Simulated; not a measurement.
Theory: DFT PBE, scalar-relativistic, plane waves, PAW. All cells share a 420 eV cutoff and Γ-centred k meshes spaced at most about 0.3 Å⁻¹ (about 0.25 or finer for metals, 2π included). No spin polarisation.

These are static total energies at zero pressure.

Two relaxed structures of Ca3Ge:

A. Space group Pm-3m (No. 221), cubic, a = 4.870 Å. Around Ca lie 4 Ge at 3.44 Å and 8 Ca at 3.44 Å; around Ge lie 12 Ca at 3.44 Å.

B. Space group P6/mmm (No. 191), hexagonal, a = 5.442 Å, c = 5.820 Å. Ca on a site of symmetry 6/mmm is surrounded by 2 Ge at 2.91 Å; Ca on a site of symmetry -6m2 has 3 Ca at 3.14 Å and 3 Ge at 3.14 Å; Ge is surrounded by 2 Ca at 2.91 Å and 6 Ca at 3.14 Å.

Problem. Which is lower in energy, and by how much?

Solution. A is lower, by 152 meV/atom. A has the Cu3Au (L1_2) type, space group Pm-3m (No. 221), 28.9 Å³/atom and no gap on its mesh; B has the Li3N type, space group P6/mmm (No. 191), 37.3 Å³/atom and no gap. Counting Ca atoms around Ge (those within 1.25 times the shortest such distance or 1.15 times the sum of covalent radii), A has Ge 12 and B has Ge 8. The denser one is the lower, and pressure would at first widen the difference. Both come from invented guesses.

Cells relaxed within their symmetry can be saddle points.
